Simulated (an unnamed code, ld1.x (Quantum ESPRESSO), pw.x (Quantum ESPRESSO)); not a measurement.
## From atom to crystal: TM potential for rhenium

ld1.x (Quantum ESPRESSO) 7.5 input, shortened:

```
&input
   title='Re', zed=75., rel=1, dft='PW', iswitch=3,
   config='[Xe] 4f14 5d5 6s0.5 6p0'
 /
 &inputp
   pseudotype=2, tm=.true., lloc=0,
   nlcc=.false.
 /
3
6P  2  1   0.00   0.00  2.80  2.80  0.0
5D  3  2   5.00   0.00  1.55  1.55  0.0
6S  1  0   0.50   0.00  2.60  2.60  0.0
 &test
   configts(1)='5d5 6s0.5 6p0'
 /
```

Atomic tests: cutoffs needed: 35 Ry and 55 Ry (the cutoffs (Ry, on a coarse ladder) from which the occupation-weighted sum of valence levels, in a spherical-Bessel basis at the reference potential, stays within 10 and 1 mRy of its value at 400 Ry); ghost test: no extra level below or beside the all-electron valence levels (p, d, s, f tested) (spherical-Bessel basis up to 400 Ry, 20 bohr box); largest excitation error: -45 meV (all-electron minus pseudo) for 5d6 6s0 6p0, out of 7 test configurations.

Crystal test: bcc Re in pw.x 7.5, no spin, 15³ k-points, Fermi–Dirac smearing 0.01 Ry, cutoffs 70/280 Ry. The reference is all-electron LAPW (unnamed code) with the same functional, mesh and smearing; V0 and B0 come from Birch–Murnaghan fits to the pressures at five volumes. Errors are pseudo minus all-electron; Δ is the rms difference of the E(V) curves that follow from these fits, minima aligned, over ±6 % about the mean V0. Mesh and smearing are coarse, so the numbers serve the comparison and aren't converged zero-temperature values; the lattice is a test structure that the element need not adopt.

```tsv
V (Å³/atom)	P all-electron (GPa)	P pseudo (GPa)
13.730	23.64	24.80
14.092	11.51	12.36
14.453	0.92	1.51
14.814	-8.32	-7.94
15.176	-16.37	-16.18
```

All-electron: a0 = 3.071 Å (V0 = 14.49 Å³/atom), B0 = 391.0 GPa.

Pseudopotential: mean pressure error (GPa): +0.64; a0 (Å): 3.073; a0 error (%): +0.05; B0 error (%): +1.8; Δ (meV/atom): 2.0. The largest radius (2.80 bohr) exceeds half the bond length (2.51 bohr), so the spheres overlap, which is one possible source of error among others.

Task: At the middle volume, how do free energy and pressure move when the wave cutoff is lowered (ecutrho kept at four times it)?

Result:

| cutoff (Ry) | shift of F (meV/atom) | shift of P (GPa) |
| --- | --- | --- |
| 32 | +75.2 | -5.21 |
| 42 | +28.8 | +0.09 |
| 56 | +9.8 | -0.47 |

The run at the middle volume (120 k-points, 9 iterations) took about 17 s on one core of a shared host (Neoverse-V1, 64 threads, 503 GiB, load 13).
